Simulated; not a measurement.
**BaHfS₃ (P4/mbm) at 2 levels of theory**

One geometry, relaxed with PBE; plane waves with PAW potentials, scalar-relativistic. No spin polarisation. Gaps are the least over mesh and band path; pressure is positive in compression.

Space group P4/mbm (No. 127). a = 6.985 Å, b = 6.985 Å, c = 5.098 Å, α = 90.00°, β = 90.00°, γ = 90.00°
| atom | site | symmetry | x | y | z |
| --- | --- | --- | --- | --- | --- |
| Ba | 2c | m.mm | 0.0000 | 0.5000 | 0.5000 |
| Hf | 2a | 4/m.. | 0.5000 | 0.5000 | 0.0000 |
| S | 4g | m.2m | 0.8008 | 0.3008 | 0.0000 |
| S | 2b | 4/m.. | 0.5000 | 0.5000 | 0.5000 |

```json
{"level": "PBE", "cutoff (eV)": "420", "k mesh": "4×4×6", "gap (eV)": "0.88", "pressure (GPa)": "0.0"}
```

Q: What comes out on the same cell with r2SCAN?

A:
```
 level  cutoff (eV)  k mesh  gap (eV)  pressure (GPa)
r2SCAN          500   4×4×6      1.19            -0.7
```

Spin-orbit coupling matters for the bands of heavy elements and is left out.

The cell was found from a structure generator's guess, not taken from experiment.

Wall times with 10 atoms in the input, where recorded: PBE cell relaxation, 6.1 s; PBE single point, 30 s; r2SCAN single point, 38 s. They ran on 4 threads of AMD EPYC 9R45 (Zen 5). Each time covers all that its run computed. The hosts were shared, so the times are rough. The program was a development build.
